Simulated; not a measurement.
Level of theory: DFT PBE, scalar-relativistic, plane waves, PAW. All cells share a 420 eV cutoff and Γ-centred k meshes spaced at most about 0.3 Å⁻¹ (about 0.25 or finer for metals, 2π included). Spin is collinear.

Each guess is relaxed in cell and atoms at zero pressure, on a coarse mesh first where it starts far from rest and then on a converged one. The steps can't lower the symmetry of the start, but it can rise. Energies are static (0 K, no zero-point motion).

Two unrelaxed guesses for ZrTiSe3:

A. (collinear spin from parallel moments)

```yaml
crystal:
  lattice:
    - [5.03809, 0.00000, 0.00000]
    - [-2.51904, 4.36311, 0.00000]
    - [0.00000, 0.00000, 5.06392]
  atoms:
    - { symbol: Zr, position: [0.00000, 0.00000, 0.50000] }
    - { symbol: Ti, position: [0.00000, 0.00000, 0.00000] }
    - { symbol: Se, position: [0.50000, 0.00000, 0.50000] }
    - { symbol: Se, position: [0.00000, 0.50000, 0.50000] }
    - { symbol: Se, position: [0.50000, 0.50000, 0.50000] }
```

B. (collinear spin from parallel moments)

```yaml
crystal:
  lattice:
    - [4.80580, 0.00000, 0.00000]
    - [0.00000, 4.80580, 0.00000]
    - [0.00000, 0.00000, 4.80580]
  atoms:
    - { symbol: Zr, position: [0.00000, 0.00000, 0.00000] }
    - { symbol: Ti, position: [0.50000, 0.50000, 0.50000] }
    - { symbol: Se, position: [0.50000, 0.00000, 0.50000] }
    - { symbol: Se, position: [0.50000, 0.50000, 0.00000] }
    - { symbol: Se, position: [0.00000, 0.50000, 0.50000] }
```

Question: Do they relax into the same structure? If not, which is lower?

Answer: No. B ends lower, by 0.78 eV/atom. A: P6/mmm at 22.3 Å³/atom → P6/mmm at 30.1 Å³/atom; B: Pm-3m at 22.2 Å³/atom → Pm-3m (cubic perovskite type) at 23.2 Å³/atom. Counting Se atoms around Ti and Zr (those within 1.25 times the shortest such distance or 1.15 times the sum of covalent radii, 1.27 where that leaves under three; the shortest distance is added where it exceeds 1.18 times the sum of covalent radii), the end of A has Zr 6, Ti 12 from 3.9 Å and the end of B has Zr 12, Ti 6. End of A. Conventional cell: a = 5.674 Å, c = 5.407 Å. Zr has 2 Ti at 2.70 Å and 6 Se at 2.84 Å; around Ti lie 2 Zr at 2.70 Å; around Se lie 4 Se at 2.84 Å and 2 Zr at 2.84 Å. End of B. Conventional cell: a = 4.878 Å. Around Ti lie 6 Se at 2.44 Å; around Zr lie 12 Se at 3.45 Å; Se has 2 Ti at 2.44 Å, 4 Zr at 3.45 Å and 8 Se at 3.45 Å.

Ends held by symmetry can be saddle points. Another magnetic order may lie lower.
